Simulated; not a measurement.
Level of theory: DFT PBE, scalar-relativistic, plane waves, PAW. Cutoff 420 eV, Γ-centred meshes of about 0.25 Å⁻¹ or finer for metals and 0.3 Å⁻¹ for insulators (2π included), Gaussian smearing. No spin polarisation.

These are static total energies at zero pressure.

Two forms of La₂ZrO₄ were relaxed alike.

A. Space group I4/mmm (No. 139), tetragonal, a = 4.155 Å, c = 13.958 Å. La has 4 O at 2.39 Å, 4 O at 3.10 Å and 4 Zr at 3.74 Å; around Zr lie 4 O at 2.08 Å and 8 La at 3.74 Å; O on a site of symmetry mmm has 2 Zr at 2.08 Å; O on a site of symmetry -4m2 is surrounded by 4 La at 2.39 Å.

B. Space group Pbam (No. 55), orthorhombic, a = 6.297 Å, b = 9.802 Å, c = 3.460 Å. La has 6 O at 2.54–2.65 Å, 1 O at 2.88 Å, 5 La at 3.42–3.52 Å and 4 Zr at 3.68 Å; Zr is surrounded by 6 O at 2.12–2.19 Å, 2 Zr at 3.46 Å and 8 La at 3.68 Å; around O on its first site lie 1 Zr at 2.12 Å and 4 La at 2.54 Å; O on its second site has 2 Zr at 2.19 Å, 2 La at 2.55–2.65 Å, 1 O at 2.70 Å and 1 La at 2.88 Å.

**Question.** Which is lower in energy, and by how much?

**Answer.** B is lower, by 10 meV/atom. A has space group I4/mmm (No. 139), 17.2 Å³/atom and a gap of 0.33 eV on its mesh; B has space group Pbam (No. 55), 15.3 Å³/atom and no gap. Counting O atoms around La and Zr (those within 1.25 times the shortest such distance or 1.15 times the sum of covalent radii; a plus sign parts nearer from farther groups), A has La 4+4, Zr 4 and B has La 7, Zr 6. The denser one is the lower, and pressure would at first widen the difference. Both come from trial cells of a structure search.

Kohn–Sham gaps at this level usually fall short of measured ones. The zero gap of Pbam may come from the functional, which often closes small gaps, or the cell may be a true semimetal. Trial moments fell under 0.15 μB along the way in Pbam; another start might hold them. Small gaps are read on the mesh alone, and bands can cross between its points. With atoms moved at random, A went lower on a coarse mesh, which no converged run confirmed. Other cells relaxed within their symmetry can be saddle points.

Wall time of the runs, where recorded: PBE single point (14 atoms), 2 min; PBE cell relaxation (2 runs, 7 to 14 atoms), 4.4 to 13 min each. They ran on one thread of Arm Neoverse V2. Launch command: `dft run input.yaml --threads 1 --pin off --max-ram 2560MiB --backend cpu --events-out ev --progress --plain --runs-dir out`. The times give a sense of scale, and aren't a controlled comparison. The hosts were shared with other jobs. The program was a development build.
